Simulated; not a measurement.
# WO3 (ReO3 type): other levels of theory at one geometry, part 2 of 2

How much do the gap and the pressure of WO3 (ReO3 type) depend on the functional and spin–orbit coupling? The start comes from a prototype table, not from a measured structure.

unnamed code; DFT at several levels, plane waves, PAW.

**5. LDA**

The input, input.yaml:

```yaml
crystal:
  lattice:
    - [3.8261531403, 0.0, 0.0]
    - [0.0, 3.8261531403, 0.0]
    - [0.0, 0.0, 3.8261531403]
  atoms:
    - { symbol: W, position: [0.0, 0.0, 0.0] }
    - { symbol: O, position: [0.5, 0.0, 0.0] }
    - { symbol: O, position: [0.0, 0.0, 0.5] }
    - { symbol: O, position: [0.0, 0.5, 0.0] }
basis:
  ecutwfc: 420
  ecutrho_ratio: 4
kpoints:
  mp_grid: { grid: [8, 8, 8] }
hamiltonian:
  xc: lda
scf:
  occupations: { method: gaussian, width: 0.05 }
output:
  forces: true
  stress: true
  eigenvalues: true
  populations: true
```

Command:

```bash
$ dft run input.yaml --threads 2 --pin off --max-ram 2662MiB --backend cpu --events-out ev --progress --plain --runs-dir out
```

Log, cut to the lines that bear on the results:

```text
Warning: RAYON_NUM_THREADS=2 ignored (pool sized by the plan → 2); use --threads N
[...]
Pseudopotentials: kind: paw
Pseudopotential: W, paw, valence charge 14, recommended cutoff 420 eV (normal), W.paw
Pseudopotential: O, paw, valence charge 6, recommended cutoff 420 eV (normal), O.paw
Functional definition: SPW92
[...]
Crystal: 4 atoms, lattice volume = 56.013 Å³
Basis set: ecut = 420 eV, 1045 PW (Γ)
Bands: 20, of which v1, the nominal top of the filled ones, is band 16 counted from 1 (15 counted from 0)
Symmetry: 48 space group operations
Space group: Pm-3m (ITA 221), of the structure as read, at distance tolerance 3.8e-5 Å
k-points: 35 of 512
[...]
SCF iter   1: F=—  HF=-11796.637174 eV  |F-HF|=—  |Δ(HF+E_count)|=         —  Δρ=2.02e-2  dr2=2.27e-1  ethr=1.77e-3  ⟨swp⟩=5.9  Hψ=3460  notcnv=0
[...]
E sigma→0 (E₀):  -11796.591446 eV
Fermi energy:    5.761828 eV
[...]
--- Forces (eV/Å), atoms counted from 1 ---
  atom   1  W      0.00000000    -0.00000000     0.00000000
  atom   2  O      0.00000000    -0.00000000    -0.00000000
  atom   3  O      0.00000000     0.00000000     0.00000000
  atom   4  O      0.00000000     0.00000000    -0.00000000
[...]
--- Stress (GPa, compression-positive) ---
       -9.405767       0.000000       0.000000
        0.000000      -9.405767       0.000000
        0.000000       0.000000      -9.405767
  P = ⅓ Tr σ = -9.4058 GPa (-94.058 kbar)
--- Band table (eV; the first three rows and the last of 35) ---
  k-point 0: bands = ["-69.2743", "-33.4696", "-33.4696", "-33.4696", "-12.5941", "-11.7644", "-11.7644", "2.3938", "2.3938", "2.3938", "4.3523", "4.3523", "4.3523", "4.4619", "4.4619", "4.4619", "6.0143", "6.0143", "6.0143", "10.9709"]
[...]
--- Löwdin populations: 4 sites ---
  site symbol       q [e]
     0      W     12.1590
     1      O      6.5628
     2      O      6.5628
     3      O      6.5628
  spilling = 0.004765 (of n_electrons = 32.000000)
```

Run time: 1.4 s. Hardware: 2 threads of Arm Neoverse V2, shared host; peak memory 0.32 GiB.

This gives: volume 14.003 Å³/atom, pressure -9.41 GPa, mesh gap 0.51 eV.

**6. HSE06**

input.yaml, as its differences from that of step 5:

```diff
@@ -14,5 +14,5 @@
 kpoints:
-  mp_grid: { grid: [8, 8, 8] }
+  mp_grid: { grid: [4, 4, 4] }
 hamiltonian:
-  xc: lda
+  xc: hse06
 scf:
@@ -24 +24,5 @@
   populations: true
+  write_density: true
+  write_potential: true
+  elf: true
+  volumetric_format: npy
```

Command:

```bash
$ dft run input.yaml --threads 2 --pin off --max-ram 2662MiB --backend cpu --events-out ev --progress --plain --runs-dir out
```

Log:

```text
Warning: output.stress: scf.convergence.dr2_threshold = 1e-7 eV (the SCF's general default) is looser than the 4e-10 eV advised for a printed stress (1e-10 eV for each atom of the cell: 4). What an SCF threshold leaves in a stress goes as its square root, and in the free energy as the threshold itself, and one threshold admits the most on a small cell: of the crystals measured, under no hybrid functional and no lock of the moments, on runs that ended without the residual-converged pass, on stresses that held no estimate of that error, the worst erred by over 100 MPa in a component at 1e-7 eV an atom and by under 5 at 1e-10. Set scf.convergence.dr2_threshold to 4e-10 eV or tighter. The threshold is an SCF's pass mark: one that does not reach it within its budget of iterations ends unconverged, or closes short of it on a stop that the run arms, and scf.convergence.dr2_threshold's page says what that costs each kind of run
Warning: output.stress: scf.exx.energy_threshold = 1e-6 eV is looser than the 4e-8 eV advised for a stress under a hybrid functional (1e-8 eV for each atom of the cell: 4). Every SCF of the exchange loop can meet its threshold on dr2 while the loop round them stops early: no threshold on dr2 bounds what that leaves in the stress. Set scf.exx.energy_threshold to 4e-8 eV or tighter. The threshold is the loop's pass mark: a loop that does not reach it within its budget of cycles ends unconverged, and scf.exx.energy_threshold's page has the law
Warning: RAYON_NUM_THREADS=2 ignored (pool sized by the plan → 2); use --threads N
[... 4 set-up lines as earlier in the session ...]
Functional definition: HSE06
  parameter a = 0.25
  parameter omega = 0.11/bohr
  exchange = pbe_x - a*pbe_x_sr(omega) + a*exact_x_sr(omega)
  correlation = pbe_c
Crystal: 4 atoms, lattice volume = 56.013 Å³
Basis set: ecut = 420 eV, 1045 PW (Γ), exchange–correlation on 54×54×54 points (8 copies of the dense FFT grid, shifted against one another)
Bands: 20, of which v1, the nominal top of the filled ones, is band 16 counted from 1 (15 counted from 0)
[... 2 set-up lines as earlier in the session ...]
k-points: 10 of 64
Non-local potential: W, projectors of the file, l = 0: 3, l = 1: 2, l = 2: 2, l = 3: 1
Non-local potential: O, projectors of the file, l = 0: 2, l = 1: 2, l = 2: 1
[... 1 set-up line as earlier in the session ...]
PAW frozen core: W, regenerated for the run's functional, and the local potential with it (the file was generated under x = pbe(κ = 0.804, μ = 0.2195149727645171), c = pbe(β = 0.06672455060314922))
PAW frozen core: O, regenerated for the run's functional, and the local potential with it (the file was generated under x = pbe(κ = 0.804, μ = 0.2195149727645171), c = pbe(β = 0.06672455060314922))
[... 1 set-up line as earlier in the session ...]
PAW one-centre angular grid: O, 110 points (default); XC on 96 Gauss nodes
Initial density: superposition of atomic densities (neutral atoms: chi_scale 0, normalization atom), corrected by the library's trained network
[... 1 set-up line as earlier in the session ...]
Functional: x = pbe(κ = 0.804, μ = 0.2195149727645171), c = pbe(β = 0.06672455060314922), warm-up for x = pbe(κ = 0.804, μ = 0.2195149727645171) + 0.25 (exact − pbe) at short range (hse, ω = 0.20786987370883472 Å⁻¹), c = pbe(β = 0.06672455060314922); HSE06 as pw.x's `hse` composes it (authors' and Libxc's form: `xc: wpbeh`)
SCF iter   1: F=—  HF=-12088.228529 eV  |F-HF|=—  |Δ(HF+E_count)|=         —  Δρ=7.84e-3  dr2=4.22e-2  ethr=1.77e-3  ⟨swp⟩=5.6  Hψ=846  notcnv=0
preconditioner: auto → none  [insulator: Δε(μ)=0.752 eV  Ē_g=11.272 eV  σ=0.050 eV  W_gap=1.00  n_scr=18 (ndim 8)  ℏωp=24.3 eV  f_vac=0.201  D(μ)=0.00/eV (n_scr^D=0)]
SCF iter   2: F=—  HF=-12088.230161 eV  |F-HF|=—  |Δ(HF+E_count)|=   1.63e-3  Δρ=9.27e-3  dr2=5.10e-2  ethr=1.32e-4  ⟨swp⟩=3.9  Hψ=573  notcnv=0
iter 3 solved again at ethr=4.32e-7 eV; its pass at ethr=1.32e-4 eV (dr2=1.38e-4 eV) is discarded
SCF iter   3: F=—  HF=-12088.219490 eV  |F-HF|=—  |Δ(HF+E_count)|=   1.07e-2  Δρ=1.11e-3  dr2=1.92e-4  ethr=4.32e-7  ⟨swp⟩=3.9  Hψ=997  notcnv=0
eigensolver tolerance schedule calibrated: the retry pair's looser diagonalisation under-reported the residual by θ = 0.28 (0.11/decade); ethr = c·dr2/N_el runs at the constant in force after the calibration composes with the one it found (an armed cap, an earlier calibration), c = 7.8e-2
SCF iter   4: F=-12088.219523 eV  HF=-12088.219510 eV  |F-HF|=1.31e-5  |Δ(HF+E_count)|=   2.01e-5  Δρ=3.49e-4  dr2=1.24e-5  ethr=4.32e-7  ⟨swp⟩=2.9  Hψ=374  notcnv=0
SCF 1 stopped early in 4 iterations: F = -12088.219523 eV  dr2 = 1.24e-5
Initial density: handed on by an earlier stage of this run
Initial wavefunctions: those handed on with the density
Functional: x = pbe(κ = 0.804, μ = 0.2195149727645171) + 0.25 (exact − pbe) at short range (hse, ω = 0.20786987370883472 Å⁻¹), c = pbe(β = 0.06672455060314922); HSE06 as pw.x's `hse` composes it (authors' and Libxc's form: `xc: wpbeh`)
Exchange kernel: α = 0.2500, screened, ω = 0.2079 Å⁻¹, Wigner–Seitz truncation, v(0) = 1030.2177 eV·Å³, q-mesh 4×4×4, nearest image of the exchange supercell L = 15.30 Å, pair-density grid 20×20×20, without the augmentation charges, whose exchange is taken in its separable form by FFT convolution over the k-point mesh (sized by the pseudopotential files, 25×25×25 at the most), smooth part of the exact exchange by density-matrix convolution
Frozen-core exchange: fock
SCF iter   1: F=—  HF=-12088.040309 eV  |F-HF|=—  |Δ(HF+E_count)|=         —  Δρ=1.88e-2  dr2=3.27e-1  ethr=3.87e-7  ⟨swp⟩=7.9  Hψ=997  notcnv=0
preconditioner: auto → none  [insulator: Δε(μ)=2.086 eV  Ē_g=13.448 eV  σ=0.050 eV  W_gap=1.00  n_scr=18 (ndim 8)  ℏωp=24.3 eV  f_vac=0.204  D(μ)=0.00/eV (n_scr^D=0)]
SCF iter   2: F=—  HF=-12087.991055 eV  |F-HF|=—  |Δ(HF+E_count)|=   4.93e-2  Δρ=1.82e-2  dr2=1.89e-1  ethr=3.87e-7  ⟨swp⟩=5.9  Hψ=914  notcnv=0  defer=1
SCF iter   3: F=—  HF=-12087.950964 eV  |F-HF|=—  |Δ(HF+E_count)|=   4.01e-2  Δρ=3.24e-3  dr2=6.59e-3  ethr=3.87e-7  ⟨swp⟩=5.0  Hψ=835  notcnv=0
SCF iter   4: F=—  HF=-12087.966896 eV  |F-HF|=—  |Δ(HF+E_count)|=   1.59e-2  Δρ=2.54e-3  dr2=4.48e-3  ethr=3.87e-7  ⟨swp⟩=4.9  Hψ=656  notcnv=0
SCF iter   5: F=—  HF=-12087.965771 eV  |F-HF|=—  |Δ(HF+E_count)|=   1.13e-3  Δρ=5.59e-4  dr2=7.81e-5  ethr=3.87e-7  ⟨swp⟩=4.0  Hψ=582  notcnv=0
SCF iter   6: F=-12087.965908 eV  HF=-12087.965901 eV  |F-HF|=6.11e-6  |Δ(HF+E_count)|=   1.31e-4  Δρ=1.81e-4  dr2=1.31e-5  ethr=1.48e-7  ⟨swp⟩=3.6  Hψ=489  notcnv=0
SCF 2 stopped early in 6 iterations: F = -12087.965908 eV  dr2 = 1.31e-5
hybrid outer 1: dexx = +1.776e-2 eV, tail = 5.26e-5 eV
Exchange kernel: α = 0.2500, screened, ω = 0.2079 Å⁻¹, Wigner–Seitz truncation, v(0) = 1030.2177 eV·Å³, q-mesh 4×4×4, nearest image of the exchange supercell L = 15.30 Å, pair-density grid 20×20×20, without the augmentation charges, whose exchange is taken in its separable form by FFT convolution over the k-point mesh (sized by the pseudopotential files, 25×25×25 at the most), smooth part of the exact exchange by density-matrix convolution
Frozen-core exchange: fock
SCF iter   1: F=—  HF=-12087.965578 eV  |F-HF|=—  |Δ(HF+E_count)|=         —  Δρ=4.26e-5  dr2=8.28e-7  ethr=8.22e-7  ⟨swp⟩=3.8  Hψ=447  notcnv=0
preconditioner: auto → none  [insulator: Δε(μ)=1.628 eV  Ē_g=13.115 eV  σ=0.050 eV  W_gap=1.00  n_scr=18 (ndim 8)  ℏωp=24.3 eV  f_vac=0.204  D(μ)=0.00/eV (n_scr^D=0)]
SCF iter   2: F=—  HF=-12087.965579 eV  |F-HF|=—  |Δ(HF+E_count)|=   1.48e-6  Δρ=2.85e-5  dr2=4.23e-7  ethr=1.66e-9  ⟨swp⟩=4.5  Hψ=592  notcnv=0
SCF iter   3: F=—  HF=-12087.965579 eV  |F-HF|=—  |Δ(HF+E_count)|=   9.21e-8  Δρ=9.41e-6  dr2=3.27e-8  ethr=9.27e-10  ⟨swp⟩=2.9  Hψ=378  notcnv=0
SCF iter   4: F=—  HF=-12087.965579 eV  |F-HF|=—  |Δ(HF+E_count)|=   1.33e-7  Δρ=8.17e-6  dr2=4.53e-8  ethr=2.31e-11  ⟨swp⟩=4.3  Hψ=603  notcnv=0  defer=2
SCF iter   5: F=-12087.965579 eV  HF=-12087.965579 eV  |F-HF|=7.28e-12  |Δ(HF+E_count)|=   1.12e-8  Δρ=1.39e-7  dr2=3.17e-10  ethr=2.31e-11  ⟨swp⟩=3.9  Hψ=498  notcnv=0
SCF 3 converged in 5 iterations: F = -12087.965579 eV  dr2 = 3.17e-10
  Residual-converged pass: ⟨swp⟩=2.3  Hψ=362  notcnv=0  max |occ|·‖R‖ = 2.4e-6 eV (tolerance 2.4e-6 eV)  dr2=3.16e-10  dr2_onsite=4.22e-12  max |Δocc| = 2.4e-127
hybrid outer 2: dexx = +1.220e-6 eV, tail = 1.17e-8 eV, Δε = 3.51e-3 eV (about 6.55e-5 eV left of the loop's levels)
hybrid SCF converged: 2 outer / 11 inner (+4 warm-up), last move |dexx| = 1.22e-6 eV, tail = 1.17e-8 eV
Stability not checked: this state was not tested for a lower state beside it, because the functional holds exact exchange (a hybrid, or Hartree-Fock), whose exchange loop this test does not read (fock_operator; see scf.lower_state_search)
Free energy (F): -12087.965579 eV
Frozen-core exchange: fock
Harris-Foulkes:  -12087.965579 eV  (|F-HF|=7.28e-12)
Internal energy: -12087.965579 eV  (E = F + TS)
E sigma→0 (E₀):  -12087.965579 eV
Fermi energy:    5.638036 eV
--- Per-component energies (eV) ---
  E_band       = -425.648012
  E_kinetic    = 968.374009
  E_local      = -2721.192662  (includes V_loc(G=0)·N_el)
  E_nonlocal   = 137.035776
  E_hartree    = 1000.234972
  E_xc         = -386.542801
  E_vxc        = -409.618954  (∫ρ·V_xc dr)
  E_exx        = -97.668610  (= α·E_x^exact, valence–valence)
  E_paw        = -9034.387217  (= ΣΔE_a)
  E_vpaw       = -205.385749  (= ΣTr[D̂ρ^β])
  E_aug_tail   = 0.007306  (compensation charges beyond the density's cutoff)
  E_ewald      = -1950.823533
  E_core_change = -3.002818  (= ΣΔE_core)
  E_smearing   = -0.000000  (= −TS)
  E_closure    = -0.000001  (closes the sum)
  Σ components = -12087.965579   (vs F -12087.965579, Δ=0.00e0)
--- Forces (eV/Å), atoms counted from 1 ---
  atom   1  W     -0.00000000     0.00000000    -0.00000000
  atom   2  O      0.00000000    -0.00000000     0.00000000
  atom   3  O      0.00000000    -0.00000000     0.00000000
  atom   4  O      0.00000000     0.00000000     0.00000000
  max |Σ_I F_I| component: 4.83e-30 eV/Å
--- Stress (GPa, compression-positive) ---
       -8.554611       0.000000      -0.000000
        0.000000      -8.554611       0.000000
        0.000000       0.000000      -8.554611
  P = ⅓ Tr σ = -8.5546 GPa (-85.546 kbar)
--- Band table (eV; the first three rows and the last of 10) ---
  k-point 0: bands = ["-73.7901", "-36.5044", "-36.5044", "-36.5044", "-15.2790", "-14.4643", "-14.4643", "1.4322", "1.4322", "1.4322", "3.6205", "3.6205", "3.6205", "3.7358", "3.7358", "3.7358", "6.4515", "6.4515", "6.4515", "11.5142"]
  k-point 1: bands = ["-73.7899", "-36.5441", "-36.5008", "-36.5008", "-15.0742", "-14.4531", "-13.9516", "-0.6223", "1.3520", "1.3520", "2.3925", "2.3925", "2.6660", "3.4547", "3.7049", "3.7049", "6.4801", "8.5335", "8.5335", "11.5213"]
  k-point 2: bands = ["-73.7897", "-36.5838", "-36.4973", "-36.4973", "-14.9827", "-14.4419", "-13.1650", "-2.7511", "1.1005", "1.1005", "1.8734", "1.8734", "2.2598", "3.2967", "3.7152", "3.7152", "6.5089", "10.1779", "10.1779", "11.5284"]
  k-point 9: bands = ["-73.7889", "-36.5699", "-36.5699", "-36.5699", "-13.0938", "-13.0938", "-13.0938", "-2.8812", "-2.8812", "-2.2969", "-0.9070", "-0.9070", "-0.9070", "4.8245", "4.8245", "4.8245", "11.7455", "11.7455", "11.7455", "15.4421"]
--- Löwdin populations: 4 sites ---
  site symbol       q [e]
     0      W     11.8833
     1      O      6.6496
     2      O      6.6496
     3      O      6.6496
  spilling = 0.005248 (of n_electrons = 32.000000)
```

Wall time 9.2 s (2 threads of Arm Neoverse V2, shared host); peak memory 0.77 GiB.

Result: volume 14.003 Å³/atom, pressure -8.55 GPa, gap on the mesh 1.63 eV.

Density in a lattice plane of the grid's cell (edges 3.83 and 3.83 Å, at 0.000 of the third edge), which holds W and O.

Values in e/Å³, 12 rows by 12 columns:
```
5.06 4.81 2.46 0.80 1.44 3.68 5.43 3.68 1.44 0.80 2.46 4.81
3.35 2.46 1.01 0.41 0.61 1.20 1.70 1.20 0.61 0.41 1.01 2.46
1.09 0.80 0.41 0.21 0.21 0.27 0.33 0.27 0.21 0.21 0.41 0.80
2.09 1.44 0.61 0.21 0.10 0.08 0.09 0.08 0.10 0.21 0.61 1.44
5.49 3.68 1.20 0.27 0.08 0.03 0.03 0.03 0.08 0.27 1.20 3.68
7.64 5.43 1.70 0.33 0.09 0.03 0.02 0.03 0.09 0.33 1.70 5.43
5.49 3.68 1.20 0.27 0.08 0.03 0.03 0.03 0.08 0.27 1.20 3.68
2.09 1.44 0.61 0.21 0.10 0.08 0.09 0.08 0.10 0.21 0.61 1.44
1.09 0.80 0.41 0.21 0.21 0.27 0.33 0.27 0.21 0.21 0.41 0.80
3.35 2.46 1.01 0.41 0.61 1.20 1.70 1.20 0.61 0.41 1.01 2.46
5.06 4.81 2.46 0.80 1.44 3.68 5.43 3.68 1.44 0.80 2.46 4.81
3.39 5.06 3.35 1.09 2.09 5.49 7.64 5.49 2.09 1.09 3.35 5.06
```
Columns run along the first of these edges and rows up along the second, over one cell in 12 and 12 even steps from the bottom left corner. Atoms in the plane (fractional): W at (0.00, 0.00), O at (0.50, 0.00), O at (0.00, 0.50).

ELF in the same plane.

Ten even steps from '0' (0.00) to '9' (0.82):
```
136874268986468986247863
678863258999899985236887
888642247999999974224688
554321135799999753112345
222211112467776421111222
766643100123432100134666
999986310000100001368999
899998521000000012589999
468999741000000014799986
247999752000000025799974
468999741000000014799986
899998521000000012589999
999986310000100001368999
766643100123432100134666
222211112467776421111222
554321135799999753112345
888642247999999974224688
678863258999899985236887
136874268986468986247863
015775268974247986257751
```
Columns run along the first of these edges and rows up along the second, over one cell in 24 and 20 even steps from the bottom left corner. Atoms in the plane (fractional): W at (0.00, 0.00), O at (0.50, 0.00), O at (0.00, 0.50).

Both are smooth fields of the valence electrons: close to the nuclei they are not physical.

The highest ELF values outside the cores: 0.83 beside O, off the lines to its neighbours, 0.6 Å from O; 0.83 in the shell around O, 0.6 Å from O.

**7. All levels side by side**

What follows sums up all 2 parts.

| level | mesh | gap on the mesh (eV) | gap less HSE06's (eV) | pressure (GPa) | time |
| --- | --- | --- | --- | --- | --- |
| PBE | 8×8×8 | 0.63 | -1.00 | 0.0 | 21 s* |
| LDA | 8×8×8 | 0.51 | -1.12 | -9.4 | 1.4 s |
| PBEsol | 8×8×8 | 0.55 | -1.07 | -5.0 | 1.4 s |
| PBE+SOC | 8×8×8 | 0.44 | -1.19 | -0.3 | 11 s* |
| r²SCAN | 8×8×8 | 0.90 | -0.73 | -5.7 | 3.2 s |
| HSE06 | 4×4×4 | 1.63 | 0 | -8.6 | 9.2 s |

Times are on 2 threads of Arm Neoverse V2, shared host. * Includes bands or densities of states.

The pressure runs from -9.4 GPa (LDA) to 0.0 GPa (PBE); a negative pressure means that level wants a smaller cell, a positive one a larger cell. The gap is widest with HSE06 (1.63 eV) and narrowest with PBE+SOC (0.44 eV). Spin–orbit coupling alone moves the gap by -0.19 eV. Taking HSE06 as the top rung, r²SCAN comes nearest in gap (-0.73 eV) at 6.2 s of CPU time against 16 s; the meshes differ, and the hybrid has no spin–orbit coupling. Total energies of different levels have different zeros and can't be compared.
